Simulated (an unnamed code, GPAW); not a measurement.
# BiBrO with GLLB-SC from a Python script

These are simulated results from GPAW 26.7.0, not measurements. The cell was built from a prototype and was relaxed with r2SCAN+rVV10 in plane waves (unnamed code). It may be hypothetical. All runs are without spin polarisation.

It is tetragonal, P4/nmm (No. 129); conventional cell a = 3.919 Å, c = 8.159 Å, 20.89 Å³ an atom. O has 4 Bi at 2.32 Å; Bi has 4 O at 2.32 Å and 4 Br at 3.18 Å; Br has 4 Bi at 3.18 Å.

GLLB-SC is a model potential. Its fundamental gap is the Kohn-Sham gap plus a derivative discontinuity, which the script evaluates at the band edges among the listed k points. Its total energy isn't variational and serves nothing here.

The script, run.py:

```python
import json
from ase import Atoms
from gpaw import GPAW, PW, FermiDirac

atoms = Atoms(['O', 'O', 'Bi', 'Bi', 'Br', 'Br'],
              cell=[[3.919339, 0.0, -0.0], [0.0, 3.919339, 0.0], [-0.0, 0.0, 8.158709]],
              scaled_positions=[[0.5, 0.5, 0.0], [-0.0, 0.0, 0.0], [0.5, -0.0, 0.847464], [0.0, 0.5, 0.152536], [0.5, -0.0, 0.342434], [-0.0, 0.5, 0.657566]],
              pbc=True)
calc = GPAW(mode=PW(400), xc='GLLBSC', kpts={'size': (4, 4, 2), 'gamma': True},
            occupations=FermiDirac(0.02), maxiter=100, legacy_gpaw=True, txt='gpaw.txt')
atoms.calc = calc
res = {'energy': atoms.get_potential_energy(force_consistent=True)}
res['electrons'] = calc.get_number_of_electrons()
res['k'] = calc.get_ibz_k_points().tolist()
res['levels'] = [calc.get_eigenvalues(kpt=i).tolist() for i in range(len(res['k']))]
points = [[0.0, 0.0, 0.0], [0.0, 0.5, 0.0], [0.5, 0.5, 0.0], [0.0, 0.0, 0.5], [0.0, 0.5, 0.5], [0.5, 0.5, 0.5], [0.0, 0.401042, -0.5]]
bands = calc.fixed_density(kpts=points, symmetry='off', nbands=round(res['electrons']) // 2 + 6, convergence={'bands': -2}, txt='bands.txt')
res['points'] = [bands.get_eigenvalues(kpt=i).tolist() for i in range(len(points))]
homo, lumo = bands.get_homo_lumo()
potential = calc.hamiltonian.xc.response.calculate_discontinuity_potential(homo, lumo)
res['discontinuity'] = bands.hamiltonian.xc.response.calculate_discontinuity(potential)
json.dump(res, open('results.json', 'w'))
print('free energy (eV):', round(res['energy'], 5))
```

Command: `python run.py`.

The log gpaw.txt, trimmed of paths, versions and times, then the last line on the terminal. An iter line gives the energy in eV and the logarithms of the changes of orbitals (plane waves alone) and density (c: converged):

```
___ ___ ___ _ _ _
 |   |   |_  | | | |

 | | | | | . | | | |

 |__ |  _|___|_____|  26.7.0
 |___|_|

Input parameters:
  kpts: {gamma: True,
         size: (4, 4, 2)}
  maxiter: 100
  mode: {ecut: 400.0,
         name: pw}
  occupations: {fixmagmom: False,
                name: fermi-dirac,
                width: 0.02}
  xc: GLLBSC

System changes: positions, numbers, cell, pbc, initial_charges, initial_magmoms

Initialize ...

species:
  O:
    name:    Oxygen
    Z:       8.0
    valence: 6
    core:    2
    charge:  0.0  # [|e|]
    compensation charges:
      type: gauss
      rc: 0.21  # [Å]
      lmax: 2
    cutoffs:
      filter: 1.17  # [Å]
      core: 0.83  # [Å]
    projectors
    | kind |    occ | energy [eV] | rcut [Å] |

    |------|--------|-------------|----------|

    |   2s |  2.000 |     -28.986 |    0.688 |

    |   2p |  4.000 |     -13.358 |    0.598 |

    |    s |        |      -1.774 |    0.688 |

    |    p |        |      13.853 |    0.598 |

    |    d |        |       0.000 |    0.619 |

    Using partial waves for O as LCAO basis

  Bi:
    name:    Bismuth
    Z:       83.0
    valence: 15
    core:    68
    charge:  0.0  # [|e|]
    compensation charges:
      type: gauss
      rc: 0.38  # [Å]
      lmax: 2
    cutoffs:
      filter: 2.23  # [Å]
      core: 2.33  # [Å]
    projectors
    | kind |    occ | energy [eV] | rcut [Å] |

    |------|--------|-------------|----------|

    |   6s |  2.000 |     -15.926 |    1.286 |

    |   6p |  3.000 |      -6.531 |    1.275 |

    |   5d | 10.000 |     -28.645 |    1.349 |

    |    s |        |      11.285 |    1.286 |

    |    p |        |      20.681 |    1.275 |

    |    d |        |      -1.433 |    1.349 |

    Using partial waves for Bi as LCAO basis

  Br:
    name:    Bromine
    Z:       35.0
    valence: 7
    core:    28
    charge:  0.0  # [|e|]
    compensation charges:
      type: gauss
      rc: 0.35  # [Å]
      lmax: 2
    cutoffs:
      filter: 1.98  # [Å]
      core: 2.38  # [Å]
    projectors
    | kind |    occ | energy [eV] | rcut [Å] |

    |------|--------|-------------|----------|

    |   4s |  2.000 |     -23.401 |    1.111 |

    |   4p |  5.000 |     -11.410 |    1.111 |

    |    s |        |       3.810 |    1.111 |

    |    p |        |      15.801 |    1.111 |

    |    d |        |       0.000 |    1.111 |

    Using partial waves for Br as LCAO basis

Reference energy: -1315173.436440  # eV

Spin-paired calculation

Convergence criteria:
 Maximum [total energy] change in last 3 cyles: 0.0005 eV / valence electron
 Maximum integral of absolute [dens]ity change: 0.0001 electrons / valence electron
 Maximum integral of absolute [eigenst]ate change: 4e-08 eV^2 / valence electron
 Maximum number of scf [iter]ations: 100
 (Square brackets indicate name in SCF output, whereas a 'c' in
 the SCF output indicates the quantity has converged.)

Symmetries present (total): 8

  ( 1  0  0)  ( 1  0  0)  ( 0  1  0)  ( 0  1  0)  ( 0 -1  0)  ( 0 -1  0)
  ( 0  1  0)  ( 0 -1  0)  ( 1  0  0)  (-1  0  0)  ( 1  0  0)  (-1  0  0)
  ( 0  0  1)  ( 0  0  1)  ( 0  0 -1)  ( 0  0 -1)  ( 0  0 -1)  ( 0  0 -1)

  (-1  0  0)  (-1  0  0)
[... 4 lines left out ...]
12 k-points in the irreducible part of the Brillouin zone
       k-points in crystal coordinates                weights
   0:     0.00000000    0.00000000    0.00000000          1/32
   1:     0.00000000    0.00000000    0.50000000          1/32
   2:     0.25000000    0.00000000    0.00000000          4/32
   3:     0.25000000    0.00000000    0.50000000          4/32
   4:     0.25000000    0.25000000    0.00000000          4/32
   5:     0.25000000    0.25000000    0.50000000          4/32
   6:     0.50000000    0.00000000    0.00000000          2/32
   7:     0.50000000    0.00000000    0.50000000          2/32
   8:     0.50000000    0.25000000    0.00000000          4/32
   9:     0.50000000    0.25000000    0.50000000          4/32
          ...
  11:     0.50000000    0.50000000    0.50000000          1/32

Wave functions: Plane wave expansion
  Cutoff energy: 400.000 eV
  Number of coefficients (min, max): 2256, 2292
  Pulay-stress correction: 0.000000 eV/Ang^3 (de/decut=0.000000)
  Using FFTW library
  ScaLapack parameters: grid=1x1, blocksize=None
  Wavefunction extrapolation:
    Improved wavefunction reuse through dual PAW basis

Occupation numbers: Fermi-Dirac:
  width: 0.0200  # eV

Eigensolver
   Davidson(niter=2)

Densities:
  Coarse grid: 20*20*40 grid
  Fine grid: 40*40*80 grid
  Total Charge: 0.000000

Density mixing:
  Method: separate
  Backend: msr1
  Linear mixing parameter: 0.05
  old densities: 10
  Width of damping distribution: 1.1
  Damping of long wavelength oscillations: 20

Hamiltonian:
  XC and Coulomb potentials evaluated on a 40*40*80 grid
  Using the GLLBSC Exchange-Correlation functional
  External potential:
    NoExternalPotential

XC parameters: GLLBSC functional being used consists of
  -----------------------------------------------------------------------
  | Weight | Module     | Description                                   |

  -----------------------------------------------------------------------
  |  1.000 | SCREENING  | GGA_X_PBE_SOL with 2 nearest neighbor stencil |

  |  1.000 | RESPONSE   | eps=0.0500 eV                                 |

  |  1.000 | XC         | GGA_C_PBE_SOL with 2 nearest neighbor stencil |

  -----------------------------------------------------------------------

Total number of cores used: 1

Number of atoms: 6
Number of atomic orbitals: 34
Number of bands in calculation: 34
Number of valence electrons: 56
Bands to converge: occupied

... initialized

Initializing position-dependent things.

Density initialized from atomic densities
Creating initial wave functions:
  34 bands from LCAO basis set

   .---------.
  /|         |

 * |         |

 | |         |

 |Br  Bi     |

 | |         |

 | |         |

 | |         |

 | |         |

 |Bi  Br     |

 | .---------.
 |/    O    /
 O---------*
Positions:
   0 O      1.959669    1.959669    0.000000    ( 0.0000,  0.0000,  0.0000)
   1 O      0.000000    0.000000    0.000000    ( 0.0000,  0.0000,  0.0000)
   2 Bi     1.959669    0.000000    6.914212    ( 0.0000,  0.0000,  0.0000)
   3 Bi     0.000000    1.959669    1.244497    ( 0.0000,  0.0000,  0.0000)
   4 Br     1.959669    0.000000    2.793819    ( 0.0000,  0.0000,  0.0000)
   5 Br     0.000000    1.959669    5.364890    ( 0.0000,  0.0000,  0.0000)

Unit cell:
           periodic     x           y           z      points  spacing
  1. axis:    yes    3.919339    0.000000   -0.000000    20     0.1960
  2. axis:    yes    0.000000    3.919339    0.000000    20     0.1960
  3. axis:    yes   -0.000000    0.000000    8.158709    40     0.2040

  Lengths:   3.919339   3.919339   8.158709
  Angles:   90.000000  90.000000  90.000000

Effective grid spacing dv^(1/3) = 0.1986

iter:   1   -37.212846
iter:   2   -34.884695   -1.30  -1.01
iter:   3   -29.132619   -1.27  -1.02
iter:   4   -27.622187   -1.65  -1.38
iter:   5   -27.976986   -2.34  -1.53
iter:   6   -26.957013   -2.53  -1.73
iter:   7   -27.017499   -3.31  -2.41
iter:   8   -27.020517   -3.40  -2.38
iter:   9   -27.039960c  -3.56  -2.44
iter:  10   -27.073247   -4.22  -2.78
iter:  11   -27.058756   -4.94  -3.27
iter:  12   -27.060162c  -4.93  -3.34
iter:  13   -27.060996c  -5.41  -3.45
iter:  14   -27.060991c  -6.21  -4.48c
iter:  15   -27.061247c  -6.62  -4.40c
iter:  16   -27.061367c  -7.37  -4.50c
iter:  17   -27.060753c  -7.53c -4.42c

Converged after 17 iterations.

Energy contributions relative to reference atoms: (reference = -1315173.436440)

Kinetic:       +145.234963
Potential:     -129.732378
External:        +0.000000
XC:             -39.862472
Entropy (-ST):   -0.000000
Local:           -2.700867
SIC:             +0.000000
--------------------------
Free energy:    -27.060753
Extrapolated:   -27.060753

GLLBSC response reference energy: 2.72116 eV (from HOMO)

Showing only first 2 kpts
 Kpt  Band  Eigenvalues  Occupancy
  0    26      1.92163    2.00000
  0    27      2.17469    2.00000
  0    28      5.85431    0.00000
  0    29      6.76604    0.00000

  1    26      2.18414    2.00000
  1    27      2.56326    2.00000
  1    28      5.61361    0.00000
  1    29      6.21916    0.00000

Fermi level: 3.45115

Gap: 2.892 eV
Transition (v -> c):
  (s=0, k=7, n=27, [0.50, 0.00, 0.50]) -> (s=0, k=1, n=28, [0.00, 0.00, 0.50])
Direct/indirect transitions are different
Direct gap: 3.050 eV
Transition at: (s=0, k=1, n=27, [0.00, 0.00, 0.50])

free energy (eV): -27.06075
```

The gap in the log is over the mesh alone; results.json adds the listed points. GLLB-SC gives a gap of 3.85 eV (2.751 eV Kohn-Sham over the listed points plus 1.097 eV discontinuity). On the same cell, plane-wave PBE (unnamed code, 6×6×4 k points and the special points) gives a gap of 2.17 eV and r2SCAN a gap of 2.55 eV; on shared hosts these took about 11 and 22 core-seconds on the 6-atom cell. Spin-orbit coupling, left out in all these runs, can cut or reorder the gap by tenths of an eV, up to about 1 eV with Pb or Bi.

Spin-orbit coupling is left out; in compounds of Pb, Bi, Tl or Hg it can lower a gap by up to about 1 eV, split its edges or invert the bands.
